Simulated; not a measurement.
**Convergence notes, G0W0 on Rb2Te (antifluorite)**

Rb2Te in the antifluorite structure, relaxed with r2SCAN; one-shot G0W0 without spin-orbit coupling. No spin polarisation and no zero-point or thermal motion.

```xyz
3
Lattice="0.0000 4.2762 4.2762 4.2762 0.0000 4.2762 4.2762 4.2762 0.0000" Properties=species:S:1:pos:R:3 pbc="T T T"
Te    0.0000    0.0000    0.0000
Rb    2.1381    2.1381    2.1381
Rb    6.4143    6.4143    6.4143
```

Gaps are read over the mesh points alone. G0W0 here is at a finite number of bands, screening cutoff and k mesh, not at the basis limit.

| start | potentials | frequency model | mesh | empty bands | screening cutoff (eV) | Kohn-Sham gap (eV) | G0W0 gap (eV) | rough cost |
| --- | --- | --- | --- | --- | --- | --- | --- | --- |
| PBE | PAW | contour deformation | 4×4×4 | 588 | 140 | 1.91 | 3.27 | 21 core-minutes |
| PBE | PAW | contour deformation | 4×4×4 | 254 | 80 | 1.91 | 3.18 | 4 core-minutes |
| PBE | PAW | Godby-Needs pole | 4×4×4 | 588 | 140 | 1.91 | 3.33 | 30 core-minutes |

Over the mesh points the PBE gap of 1.91 eV becomes a quasiparticle gap of 3.27 eV (X to Γ), a change of +1.36 eV. Renormalisation factors Z lie between 0.74 and 0.81.

Raising bands and cutoff together moves the gap by +0.09 eV (80 to 140 eV); the last step is still large, so the basis limit isn't reached. The Godby-Needs plasmon pole differs from contour deformation by +0.06 eV.
